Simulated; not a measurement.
## ZrGa$_{3}$ in the program, settings compared

The input file (plane waves):

```yaml
crystal:
  lattice:
    - [0.0, 3.793688, 0.0]
    - [3.793688, 0.0, 0.0]
    - [1.896844, 1.896844, -4.39155]
  atoms:
    - { symbol: Zr, position: [0.0, 0.0, 0.0] }
    - { symbol: Ga, position: [0.5, 0.5, 0.0] }
    - { symbol: Ga, position: [0.25, 0.75, 0.5] }
    - { symbol: Ga, position: [0.75, 0.25, 0.5] }
  symmetry: { tolerance: 0.0003 }
kpoints:
  mp_grid: { grid: [5, 5, 5], shift: [0, 0, 0] }
magnetization:
  spin_polarized: false
scf:
  occupations: { method: fermi_dirac }
hamiltonian:
  pseudopotentials: { kind: paw }
  xc: pbe
basis:
  ecutwfc: 420
output:
  forces: true
  stress: true
  eigenvalues: true
  write_density: true
  write_potential: true
  elf: true
  volumetric_format: npy
```

Run with:

```bash
dft run input.yaml --threads 1 --pin off --max-ram 2560MiB --backend cpu --events-out ev --progress --plain --runs-dir out
```

Origin of the cell: a known structure type with other elements, at an estimated volume, so it need not be a known compound.

The smearing width isn't typed, so it takes its default of 0.1 eV.

Output of this run (shortened):

```
SCF iter   1: F=—  HF=-15534.550910 eV  Δρ=2.42e-3  dr2=2.74e-3
SCF iter   2: F=—  HF=-15534.550960 eV  Δρ=1.49e-3  dr2=1.07e-3
SCF iter   3: F=—  HF=-15534.550905 eV  Δρ=2.50e-4  dr2=5.01e-5
SCF iter   4: F=—  HF=-15534.550906 eV  Δρ=1.29e-4  dr2=6.01e-6
SCF iter   5: F=—  HF=-15534.550896 eV  Δρ=3.85e-5  dr2=5.84e-7
SCF iter   6: F=-15534.550896 eV  HF=-15534.550896 eV  Δρ=8.03e-6  dr2=3.29e-8
SCF 1 converged in 6 iterations: F = -15534.550896 eV  dr2 = 3.29e-8
SCF converged after 6 iterations
Free energy (F): -15534.550896 eV
Harris-Foulkes:  -15534.550896 eV  (|F-HF|=5.74e-9)
Internal energy: -15534.505121 eV  (E = F + TS)
E sigma→0 (E₀):  -15534.528009 eV
Entropy (-TS):   -0.045775 eV (-11.444 meV/atom)
Fermi energy:    14.224821 eV
--- Per-component energies (eV) ---
  E_band       = -17.771639
  E_kinetic    = 690.344970
  E_local      = -5411.185213  (includes V_loc(G=0)·N_el)
  E_nonlocal   = 1348.645078
  E_hartree    = 2515.071008
  E_xc         = -375.620650
  E_vxc        = -373.756237  (∫ρ·V_xc dr)
  E_paw        = -8913.698718  (= ΣΔE_a)
  E_vpaw       = -1301.960522  (= ΣTr[D̂ρ^β])
  E_aug_tail   = -0.000333  (compensation charges beyond the density's cutoff)
  E_ewald      = -5388.061264
  E_smearing   = -0.045775  (= −TS)
  Σ components = -15534.550896   (vs F -15534.550896, Δ=0.00e0)
--- Forces (eV/Å), atoms counted from 1 ---
  atom   1  Zr    -0.000000    -0.000000     0.000000
  atom   2  Ga     0.000000     0.000000     0.000000
  atom   3  Ga     0.000000     0.000000     0.000000
  atom   4  Ga     0.000000     0.000000    -0.000000
  max |Σ_I F_I| component: 0.0 eV/Å
--- Stress (GPa, compression-positive) ---
       13.594244       0.000000       0.000000
        0.000000      13.594244       0.000000
        0.000000       0.000000      13.298447
  P = ⅓ Tr σ = 13.4956 GPa (134.956 kbar)
```

The same input was run again with these changes:

1. `magnetization` { spin_polarized: false } → { spin_polarized: true } (starts: flip); `scf.mixing.preconditioner` default → kerker_dos; `kpoints.mp_grid.grid` [5, 5, 5] → [4, 4, 4]; typed moments: none
2. `accuracy` default → low
3. `scf.initial_density.chi_scale` default → 0.1; `kpoints.mp_grid.grid` [5, 5, 5] → [3, 3, 3]; `kpoints.mp_grid.shift` [0, 0, 0] → [0.5, 0.5, 0.5]
4. `basis.ecutwfc` 420 → "450 eV"

| run | end | SCF iterations | P (GPa) | max force component (eV/Å) | gap on mesh (eV) | moment (μB) | ΔE(σ→0) (meV/atom) |
| --- | --- | --- | --- | --- | --- | --- | --- |
| base | converged | 6 | 13.50 | 0.000 | none | – | 0 |
| 1 | converged | 11 | 13.48 | 0.000 | none | 0.00 | -8.63 |
| 2 | converged | 6 | 13.50 | 0.000 | none | – | 0.00 |
| 3 | converged | 10 | 14.30 | 0.000 | none | – | 33.21 |
| 4 | converged | 6 | 13.49 | 0.000 | none | – | -0.58 |

Energies are compared only where functional, datasets, charge and starting cell are the same.

Not properties of the system: run 1 (too coarse or loose: `kpoints.mp_grid.grid` = [4, 4, 4]), run 3 (too coarse or loose: `kpoints.mp_grid.grid` = [3, 3, 3]).

Caveats of the base run: no moments, though an odd count or open d shells may carry them; the k mesh is coarse if the cell is a metal.

Run 1: spin is on but no moment was typed.
Run 3: the k mesh keeps only part of the crystal's symmetry.

The base run ran for 2.3 s on 1 thread of Arm Neoverse V2 (shared host), peak memory 0.34 GiB, from the program's own first density.
